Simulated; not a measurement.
Computed with DFT PBE, scalar-relativistic, plane waves, PAW. Cutoff 420 eV, Γ-centred meshes of about 0.25 Å⁻¹ or finer for metals and 0.3 Å⁻¹ for insulators (2π included), Gaussian smearing. No spin polarisation.

All energies are static (0 K, no zero-point motion).

Two forms of ZrNb2B4 were relaxed alike.

1.

```
Zr Nb B
1.0
     1.56139    0.90147    9.30416
    -1.56139    0.90147    9.30416
     0.00000   -1.80294    9.30416
Zr Nb B
1 2 4
Direct
  0.00000 0.00000 0.00000
  0.87800 0.87800 0.87800
  0.12200 0.12200 0.12200
  0.26939 0.26939 0.26939
  0.60162 0.60162 0.60162
  0.73061 0.73061 0.73061
  0.39837 0.39837 0.39837
```

2.

```
Zr Nb B
1.0
    -1.58265    1.69038    7.21271
     1.58265   -1.69038    7.21271
     1.58265    1.69038   -7.21271
Zr Nb B
1 2 4
Cartesian
  0.0000 0.0000 2.6919
  0.0000 0.0000 11.8397
  0.0000 1.6904 7.2033
  1.5826 0.0000 6.2926
  0.0000 1.6904 0.8931
  0.0000 0.0000 9.0129
  0.0000 0.0000 5.3426
```

**Question.** Which would you expect to be lower, and how large is the difference?

**Answer.** Cell 2 is lower, by 24 meV/atom. Cell 1 has space group R-3m (No. 166), 11.2 Å³/atom and no gap on its mesh; cell 2 has space group Imm2 (No. 44), 11.0 Å³/atom and no gap. Counting B atoms around Nb and Zr (those within 1.25 times the shortest such distance or 1.15 times the sum of covalent radii, 1.27 where that leaves under three; a plus sign parts nearer from farther groups; a slash parts the counts of unlike sites), cell 1 has Zr 12, Nb 6 and cell 2 has Zr 7, Nb 6+1/12. Cell 1 holds B–B nets (shortest 1.80 Å); cell 2 holds B–B chains (shortest 1.81 Å). Both come from trial cells of a structure search, whose lowest cell (Immm, 11.0 Å³/atom) lies 68 meV/atom below the lower of the two.

The k mesh leaves some 4 meV/atom of noise in the energy of each metallic cell. Trial moments fell under 0.15 μB along the way in R-3m and Imm2; another start might hold them. With atoms moved at random, cell 2 came back. Cell 1 had no clear such test and can be a saddle point. Some structure types and database cells were kept out of the candidates from the start, so a known form may be missing.

Wall time of the runs with 7 atoms in the input, where recorded: PBE single point (2 runs), 18 to 60 s each; PBE cell relaxation (3 runs), 1.8 to 6.4 min each. They ran on one thread of Intel Xeon Platinum 8488C (Sapphire Rapids). Launch command: `dft run input.yaml --threads 1 --pin off --max-ram 2560MiB --backend cpu --events-out ev --progress --plain --runs-dir out`. Each time covers all that its run computed. The hosts were shared, and the program was a development build.
